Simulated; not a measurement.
**AuCu3-type CaPb3**

Computed with an electronic-structure code (plane waves, PAW, 420 eV cutoff): PBE, scalar-relativistic, no spin polarisation, 8×8×8 k-mesh, Gaussian smearing of 0.05 eV. The datasets are the program's generated set soft_2.

```cif
data_structure
_symmetry_space_group_name_H-M 'Pm-3m'
_symmetry_Int_Tables_number 221
_cell_length_a 4.9650
_cell_length_b 4.9650
_cell_length_c 4.9650
_cell_angle_alpha 90.000
_cell_angle_beta 90.000
_cell_angle_gamma 90.000
_cell_volume 122.39
loop_
_atom_site_label
_atom_site_type_symbol
_atom_site_symmetry_multiplicity
_atom_site_Wyckoff_symbol
_atom_site_fract_x
_atom_site_fract_y
_atom_site_fract_z
_atom_site_occupancy
Ca1 Ca 1 a 0.00000 0.00000 0.00000 1
Pb1 Pb 3 c 0.00000 0.50000 0.50000 1
```

The compound is reported in the structure type of the start.

The cell above was scaled in volume, its shape and atoms being fixed by the lattice's symmetry. Energies are counted from the cell above.

Cell and atoms are those of this level's equilibrium.

```json
{"V (Å³/atom)": "28.92", "ΔE (meV/atom)": "12.2", "P (GPa)": "2.4"}
{"V (Å³/atom)": "29.37", "ΔE (meV/atom)": "6.3", "P (GPa)": "1.7"}
{"V (Å³/atom)": "29.99", "ΔE (meV/atom)": "1.5", "P (GPa)": "0.8"}
{"V (Å³/atom)": "30.60", "ΔE (meV/atom)": "0.0", "P (GPa)": "0.0"}
{"V (Å³/atom)": "31.21", "ΔE (meV/atom)": "?", "P (GPa)": "?"}
{"V (Å³/atom)": "31.82", "ΔE (meV/atom)": "5.3", "P (GPa)": "-1.4"}
{"V (Å³/atom)": "32.74", "ΔE (meV/atom)": "15.5", "P (GPa)": "-2.2"}
{"V (Å³/atom)": "33.66", "ΔE (meV/atom)": "30.3", "P (GPa)": "-2.9"}
```

(1) Fill in the withheld row.

(2) What do the points give for the equilibrium volume, the bulk modulus and its pressure derivative (third-order Birch–Murnaghan)?

Answers:

(1) ΔE (meV/atom): 1.4, P (GPa): -0.7.

(2) V0 = 30.60 Å³/atom, B0 = 38 GPa, B0′ = 4.5.

B0·V0 = 37.9 GPa × 30.60 Å³ = 7.24 eV/atom sets the scale: near the minimum ΔE ≈ ½ B0 V0 x², with x = V/V0 − 1, and a pressure of 0.4 GPa squeezes the volume by about 1 %. At the ends of the curve: x = −5.5 % predicts 11.0 meV/atom and the run gives 12.2; x = +10.0 % predicts 36.0 meV/atom and the run gives 30.3. Compression costs more and expansion less than the parabola says, since the crystal stiffens as it shrinks; B0′ measures that.

For elements this heavy, spin–orbit coupling would shift levels and gaps; it isn't included here. The run is a metal.

Cost: 8 of the runs behind this (PBE single point; inputs of 4 atoms) needed 3.9 to 29 s of wall time each (median 4.5 s), on 2 threads of Arm Neoverse V1. Launch command: `dft run input.yaml --threads 2 --pin off --max-ram 2662MiB --backend cpu --events-out ev --progress --plain --runs-dir out`. The hosts were shared, so the times are rough. The program was a development build.
